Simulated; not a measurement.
**What a trial cell of ScH relaxes into**

All numbers below come from an electronic-structure code, DFT PBE, scalar-relativistic, plane waves, PAW. Cutoff 420 eV, Γ-centred k mesh, Gaussian smearing, no spin polarisation in the final step.

A relaxed cell is given with its space group left out.

```
CELL_PARAMETERS angstrom
5.70544 0.00000 0.00000
-2.85272 4.94105 0.00000
0.00000 0.00000 3.05072
ATOMIC_POSITIONS crystal
Sc 0.50000 0.00000 0.00000
Sc 0.50000 0.50000 0.00000
Sc 0.00000 0.50000 0.00000
H 0.00000 0.00000 0.00000
H 0.33333 0.66667 0.50000
H 0.66667 0.33333 0.50000
```

Formation energies are uncorrected and refer to the elements' standard structures at the same level (H₂ as a molecule).

(1) What space group does it have?

(2) What is its formation energy per atom?

(3) Is it a metal?

Results:

(1) P6/mmm (No. 191). Conventional cell: a = 5.705 Å, c = 3.051 Å. Sc is coordinated by 4 H at 2.24 Å; H on Wyckoff site a (1 atom of the primitive cell) is coordinated by 6 Sc at 2.85 Å and 2 H at 3.05 Å; around H on Wyckoff site d (2 atoms of the primitive cell) lie 6 Sc at 2.24 Å.

(2) 0.27 eV/atom.

(3) Yes, bands cross the Fermi level on the 12×12×12 mesh.

The final run used a 12×12×12 mesh on its 6-atom cell and 0.10 eV smearing. For metals, differences of a few meV/atom aren't resolved. No dispersion correction is applied, so the spacing between layers, chains or molecules is poorly fixed, and with it the volume and density. The cell came from a trial start, so ScH may not exist in this structure.

Cost: 7 runs of about 5 core-minutes in all, on Intel Xeon 6975P-C (Granite Rapids) (shared hosts).